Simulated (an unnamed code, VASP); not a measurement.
**One calculation of Nb2N, two programs**

```xyz
3
Lattice="3.1152 0.0000 0.0000 -1.5576 2.6978 0.0000 0.0000 0.0000 30.0000" Properties=species:S:1:pos:R:3 pbc="T T T"
Nb    0.0000    1.7985   16.1324
Nb    1.5576    0.8993   13.8676
N     0.0000    0.0000   15.0000
```

The cell was built by a generator and needn't be a form met in nature.

Alike in both runs: functional PBE; dispersion D3(BJ); k mesh 15 × 15 × 1; occupations gaussian, width 0.1 eV; no spin polarisation.

The unnamed code relaxed the structure, and its values are those at the end. VASP's run is a single point on that final structure, the one shown.

|  | VASP | unnamed code |
| --- | --- | --- |
| version | VASP 6.6.1 | unnamed code |
| potentials or method | VASP PAW PBE potentials, release 64 (Nb_sv, N) | scalar-relativistic, plane waves, PAW |
| plane-wave cutoff (eV) | 520 | 420 |
| valence electrons in the cell | 31 | 31 |

The unnamed code gave:

| Quantity | Value |
| --- | --- |
| gap on the k mesh at the Fermi level (eV) | none |
| rms of the force components (eV/Å) | 0.001 |
| work function, face that differs most (eV) | 4.65 |

Which values does VASP return?

gap on the k mesh at the Fermi level (eV): none; rms of the force components (eV/Å): 0.013; work function, face that differs most (eV): 4.65.

A gap of «none» marks a metal or a gap that the smearing closes.
